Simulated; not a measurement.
# Two states of CrCuO2

```
CELL_PARAMETERS angstrom
1.38833 -5.63105 0.00000
0.69417 -1.32219 -2.48576
5.36278 2.81552 0.00000
ATOMIC_POSITIONS crystal
Cu 0.00000 0.00000 0.00000
Cu 0.50000 0.00000 0.00000
Cr 0.00000 0.50000 0.50000
Cr 0.50000 0.50000 0.50000
O 0.11100 0.88900 0.33300
O 0.61100 0.88900 0.33300
O 0.38900 0.11100 0.66700
O 0.88900 0.11100 0.66700
```

Method: r2SCAN; PAW, plane waves to 500 eV, 4×8×3 Γ-centred mesh, fermi-dirac occupations (width 0.1053 eV), atoms fixed.

State A: Cr3 up, Cr4 up (collinear spin). State B: Cr3 down, Cr4 up (collinear spin).

Task: Which state is lower, and how do they differ?

Result: State B is lower by 5.5 meV an atom at zero smearing.

```csv
state,free energy (meV/atom),largest moment in a small sphere (μB),net moment (μB/cell),gap on mesh (eV),pressure (GPa),largest force (eV/Å)
A,5.5,2.37,6.00,1.34,6.6,2.01
B,0.0,2.32,0.00,1.84,5.9,2.17
```

Origin: a known structure type with other elements, at an estimated volume, so it need not be a known compound. Caveats: atoms or cell far from equilibrium; an odd or shifted mesh can miss the band edges, so this level's true gap may be smaller.

Of two timed runs behind this (inputs of 8 atoms), the shorter took 2.9 min of wall time and the longer 5.3 min, on one thread (processor not recorded). The program was a development build.
